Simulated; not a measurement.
**Relaxing Ca3Pd**

Method: DFT PBE, scalar-relativistic, plane waves, PAW. Cutoff 420 eV, Γ-centred k mesh, Gaussian smearing, no spin polarisation in the final step.

The start puts Ca3Pd on the TiAl3 (D0_22) structure type (I4/mmm, No. 139), with Pd in place of Ti, Ca in place of Al, at a guessed volume.

```
Ca Pd
1.0
    -2.41868    2.41868    5.40277
     2.41868   -2.41868    5.40277
     2.41868    2.41868   -5.40277
Ca Pd
3 1
Cartesian
  0.0000 0.0000 5.4028
  2.4187 0.0000 2.7014
  0.0000 2.4187 2.7014
  0.0000 0.0000 0.0000
```

Cell and atoms relax at zero pressure; the relaxation can't lower the symmetry of the start.

Energies over the elements count from the elements' standard structures at the same level, with no empirical corrections.

Question: What does it relax into?

Answer: It keeps I4/mmm (No. 139). The result has the TiAl3 (D0_22) structure. Conventional cell: a = 4.784 Å, c = 10.305 Å. Ca on Wyckoff site b (1 atom of the primitive cell) is coordinated by 4 Pd at 3.38 Å and 8 Ca at 3.52 Å; Ca on Wyckoff site d (2 atoms of the primitive cell) has 8 Ca at 3.38–3.52 Å and 4 Pd at 3.52 Å; Pd has 12 Ca at 3.38–3.52 Å.

```xyz
4
Lattice="-2.3918 2.3918 5.1527 2.3918 -2.3918 5.1527 2.3918 2.3918 -5.1527" Properties=species:S:1:pos:R:3 pbc="T T T"
Ca    0.0000    0.0000    5.1527
Ca    2.3918    0.0000    2.5764
Ca    0.0000    2.3918    2.5764
Pd    0.0000    0.0000    0.0000
```

Question: What are its volume, energy, density and gap?

Answer: The volume per atom is 29.48 Å³. The density is 3.19 g/cm³, the energy over the elements is -0.13 eV/atom and the gap on the 14×14×14 mesh is 0 eV (a metal).

The final run used a 14×14×14 mesh on its 4-atom cell and 0.10 eV smearing. The k mesh leaves about 4 meV/atom of noise in metals. A structure relaxed within its symmetry needn't be a true minimum.

Cost: 3 runs of about 5.8 core-minutes in all, on Arm Neoverse V2 (shared hosts).